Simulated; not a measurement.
Theory: DFT PBE, scalar-relativistic, plane waves, PAW, and for the lanthanide a 4f-in-core norm-conserving potential. Cutoff 690 eV, Γ-centred meshes of about 0.25 Å⁻¹ or finer for metals and 0.3 Å⁻¹ for insulators (2π included), Gaussian smearing. Collinear spin where magnetic atoms keep a moment.

All energies are static (0 K, no zero-point motion).

Two forms of Ho4Ti were relaxed alike.

A. (ferromagnetic moments up to 0.8 μB)

Space group I4/mmm (No. 139). a = 5.395 Å, b = 5.395 Å, c = 10.307 Å, α = 90.00°, β = 90.00°, γ = 90.00°
```tsv
atom	site	symmetry	x	y	z
Ho	4c	mmm.	0.0000	0.5000	0.0000
Ho	4e	4mm	0.0000	0.0000	0.2817
Ti	2a	4/mmm	0.0000	0.0000	0.0000
```

B. (ferromagnetic moments up to 1.4 μB)

Space group I4/mmm (No. 139). a = 8.759 Å, b = 8.759 Å, c = 3.821 Å, α = 90.00°, β = 90.00°, γ = 90.00°
```tsv
atom	site	symmetry	x	y	z
Ho	8j	m2m.	0.7760	0.5000	0.0000
Ti	2a	4/mmm	0.0000	0.0000	0.0000
```

Question: Which would you expect to be lower, and how large is the difference?

Answer: B is lower, by 71 meV/atom. A has space group I4/mmm (No. 139), 30.0 Å³/atom and no gap on its mesh; B has space group I4/mmm (No. 139), 29.3 Å³/atom and no gap. Counting all near atoms (those within 1.25 times the shortest distance at each site; a plus sign parts nearer from farther groups; a slash parts the counts of unlike sites), A has Ho 2/1+4, Ti 6 and B has Ho 8+2, Ti 8+2. Even the lower one lies +0.31 eV/atom against the reference forms of the elements (uncorrected), so neither is stable at this level. In A, Ho on a site of symmetry mmm has 2 Ti at 2.70 Å, 4 Ho at 3.51 Å and 8 Ho at 3.81–3.96 Å; Ho on a site of symmetry 4mm is surrounded by 1 Ti at 2.90 Å, 4 Ho at 3.51 Å and 8 Ho at 3.87–3.96 Å; Ti has 4 Ho at 2.70 Å and 2 Ho at 2.90 Å. In B, Ho has 2 Ti at 3.08 Å, 6 Ho at 3.37–3.42 Å and 3 Ho at 3.82–3.92 Å; Ti is surrounded by 8 Ho at 3.08 Å and 2 Ti at 3.82 Å. Both come from trial cells of a structure search.

The magnetic state reached may not be the lowest. Cells relaxed within their symmetry can be saddle points. Some structure types and database cells were kept out of the candidates from the start, so a known form may be missing.

The lanthanide is trivalent by construction, without f bands, f moments or other valences.

Timing: of two of the runs behind this (PBE cell relaxation; inputs of 5 atoms), the shorter needed 9.1 min of wall time and the longer 18 min, on one thread of AMD EPYC 7R43 (Zen 3). Launch command: `dft run input.yaml --threads 1 --pin off --max-ram 2816MiB --backend cpu --events-out ev --progress --plain --runs-dir out`. The hosts were shared, and the program was a development build.
